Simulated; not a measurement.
# Two states of EuGa2

```xyz
6
Lattice="0.0000 7.8212 0.0000 4.5156 0.0000 0.0000 0.0000 0.0000 4.3226" Properties=species:S:1:pos:R:3 pbc="T T T"
Eu    0.0000    0.0000    0.0000
Eu    2.2578    3.9106    0.0000
Ga    4.5153    2.6072    2.1613
Ga    2.2576    6.5178    2.1613
Ga    2.2576    1.3034    2.1613
Ga    4.5153    5.2140    2.1613
```

Single point with PBE. Cutoff 420 eV, PAW datasets, 3×5×6 Γ-centred k mesh, fermi-dirac filling (width 0.1 eV).

State A: Eu1 up, Eu2 up (collinear spin). State B: Eu1 down, Eu2 up (collinear spin).

Compare the two self-consistent states.

State A is lower by 3.3 meV an atom at zero smearing; in free energy at this smearing B lies +2.5 meV an atom from A. So small a gap isn't resolved on this mesh where a state is a metal.

| state | free energy (meV/atom) | largest moment in a small sphere (μB) | net moment (μB/cell) | gap on mesh (eV) | pressure (GPa) | largest force (eV/Å) |
| --- | --- | --- | --- | --- | --- | --- |
| A | 0.0 | 6.79 | 14.20 | metal | -3.5 | 0.00 |
| B | 2.5 | 6.76 | 0.00 | metal | -3.5 | 0.01 |

Origin: a known structure type with other elements, at an estimated volume, so it need not be a known compound. Caveats: f shells without a U or exact exchange are poorly placed.

Cost: of two timed runs behind this (inputs of 6 atoms), the shorter took 3.6 min of wall time and the longer 4.3 min, on one thread (processor not recorded). The program was a development build.
